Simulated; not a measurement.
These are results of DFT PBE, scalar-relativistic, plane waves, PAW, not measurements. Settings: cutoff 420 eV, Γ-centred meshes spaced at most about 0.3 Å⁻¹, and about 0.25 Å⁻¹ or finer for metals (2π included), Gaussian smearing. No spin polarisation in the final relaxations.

All energies are static (0 K, no zero-point motion). All come from trial cells, and lower structures may exist.

Question: Which of these relaxed structures of Ca2AlO is the lowest in energy?
A. Space group P-4m2 (No. 115), tetragonal, a = 3.550 Å, c = 8.029 Å. Around Ca lie 2 O at 2.24 Å, 2 Al at 3.18 Å and 8 Ca at 3.55–3.72 Å; Al has 4 Ca at 3.18 Å and 4 Al at 3.55 Å; O has 4 Ca at 2.24 Å.
B. Space group P4/mmm (No. 123), tetragonal, a = 3.058 Å, c = 7.784 Å. Ca is surrounded by 4 O at 2.60 Å, 1 Ca at 2.87 Å, 4 Ca at 3.06 Å and 4 Al at 3.27 Å; around Al lie 4 Al at 3.06 Å and 8 Ca at 3.27 Å; around O lie 8 Ca at 2.60 Å and 4 O at 3.06 Å.
C. Space group R-3m (No. 166), trigonal, a = 3.475 Å, c = 23.554 Å. Ca is surrounded by 3 O at 2.44 Å, 3 Al at 3.24 Å and 9 Ca at 3.42–3.48 Å; Al is surrounded by 6 Ca at 3.24 Å and 6 Al at 3.48 Å; O has 6 Ca at 2.44 Å.
D. Space group P3m1 (No. 156), trigonal, a = 4.996 Å, c = 4.412 Å. Ca on its first site has 3 O at 2.89 Å, 3 Al at 3.29 Å and 6 Ca at 3.55–3.72 Å; around Ca on its second site lie 2 O at 2.20–2.21 Å, 3 Al at 2.98 Å and 6 Ca at 3.55–3.72 Å; around Al lie 3 Ca at 2.98 Å, 3 O at 3.23 Å and 3 Ca at 3.29 Å; around O lie 2 Ca at 2.20–2.21 Å, 3 Ca at 2.89 Å and 3 Al at 3.23 Å.

Answer: C. It has space group R-3m (No. 166); the next, B, with space group P4/mmm (No. 123), lies 186 meV/atom higher. Counting Al or Ca atoms around O (for each partner element, those within 1.25 times its shortest distance or 1.15 times the sum of covalent radii, where it is the nearest in units of that sum or under 1.3), the lowest has O 6 and the next has O 8.

In R-3m, P4/mmm, P-4m2, P3m1 an odd number of electrons in the primitive cell allows no gap without spin; a larger cell or a magnetic state could open one. Cells relaxed within their symmetry can be saddle points. Some types were kept out of the candidates beforehand, so the set may lack a known form.

Timing: 4 of the runs behind this (PBE cell relaxation; inputs of 4 atoms) took 1.9 to 6.4 min of wall time each, on one thread of Intel Xeon at 2.5 GHz (Skylake/Cascade Lake). Launch command: `dft run input.yaml --threads 1 --pin off --max-ram 2560MiB --backend cpu --events-out ev --progress --plain --runs-dir out`. The hosts were shared with other jobs. The program was a development build.
